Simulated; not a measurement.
# FeO: energy less free atoms and pressure against volume scale

Periodic Kohn-Sham DFT of a crystal at fixed atoms, scaled to volume_scale times the given cell; pressure positive in compression, energy less spherical unpolarised free atoms, largest_vzz the field gradient of largest size among the nuclei. The results are calculated, by an electronic-structure code.

The cell before it is scaled or strained (space group F-43m, No. 216):
```
CELL_PARAMETERS angstrom
0.00000 2.30110 2.30110
2.30110 0.00000 2.30110
2.30110 2.30110 0.00000
ATOMIC_POSITIONS crystal
Fe 0.00000 0.00000 0.00000
O 0.25000 0.25000 0.25000
```

Settings of every row: method all-electron LAPW; functional PBE; relativity scalar; k mesh 13x13x13; filling fermi-dirac; smearing width 0.08 eV; basis error target 0.5 meV/atom; nucleus gaussian.

Atom:
```csv
element,start moment (bohr magneton)
Fe,3
O,0
```

Limits: semilocal functional can close the gap of open d or f salts; the cell comes from a prototype or a list of computed structures and needn't be the stable phase; with one magnetic atom in the cell only parallel moments are possible.

```csv
row,volume scale,V (Å³/atom),energy less free atoms (eV/atom),pressure (GPa),cell moment (bohr magneton)
1,0.96,11.697,-7.9157,6.415,4.001
2,0.98,11.941,-7.9229,3.039,4.006
3,1,12.185,-7.9251,-0.004,4.01
4,1.02,12.428,-7.923,-2.74,4.012
5,1.04,12.672,?,?,?
```

Question: what energy less free atoms and pressure should row 5 give?

Worked fit of energy less free atoms. Take u = (V_r/V)^(2/3) − 1 with V_r = 12.063 Å³ an atom, which is twice the finite (Eulerian) strain; such expansions in the strain, on which the Birch-Murnaghan equation of state is built, carry the rest volume and the bulk modulus. The shown rows have u = 0.02075, 0.0068, -0.00669, -0.01968. Least squares give energy less free atoms = −7.92458 + 0.1666 × u + 12.578 × u² eV/atom; a straight line predicts inner rows, each left out in turn, worse (root mean square 0.0033 against 7.3e-05 eV/atom). All shown rows lie on it to the printed digit. Its lowest point lies at u = -0.0066, or V = 12.18 Å³ an atom, and the curvature there gives the bulk modulus at fixed shape and fractions, B = (4/9)(1 + u)² E″(u)/V = 145 GPa. The withheld row has u = -0.0323, so the fit gives −7.92458 + 0.1666 × (-0.0323) + 12.578 × (-0.0323)² = -7.9168 eV/atom.

The calculation gave -7.9169 eV/atom. The fit lies 0.0001 eV/atom (1.1 % of the column's range) above it, one unit of the last digit. This row lies beyond the range of the fit.

Worked fit of pressure. Take u = (V_r/V)^(2/3) − 1 with V_r = 12.063 Å³ an atom, which is twice the finite (Eulerian) strain; such expansions in the strain, on which the Birch-Murnaghan equation of state is built, carry the rest volume and the bulk modulus. The shown rows have u = 0.02075, 0.0068, -0.00669, -0.01968. Least squares give pressure = 1.4785 + 225.787 × u + 582.47 × u² GPa; a straight line predicts inner rows, each left out in turn, worse (root mean square 0.15 against 0.0041 GPa). The rows lie off it by 0.001, -0.002, 0.002, -0.001. The pressure vanishes at u = -0.0067, or V = 12.18 Å³ an atom, and there the bulk modulus at fixed shape and fractions is B = −V dP/dV = (2/3)(1 + u) dP/du = 144 GPa. The withheld row has u = -0.0323, so the fit gives 1.4785 + 225.787 × (-0.0323) + 582.47 × (-0.0323)² = -5.207 GPa.

The calculation gave -5.196 GPa. The fit lies 0.011 GPa (0.095 % of the column's range) below it; its largest miss of a shown row is 0.002 GPa. This row lies beyond the range of the fit.

The other values of row 5: cell moment 4.014 bohr magneton.

Timing: 5 timed runs behind this (inputs of 2 atoms) needed 67 to 79 s of wall time each (median 71 s), on one thread (processor not recorded). The program was a development build.
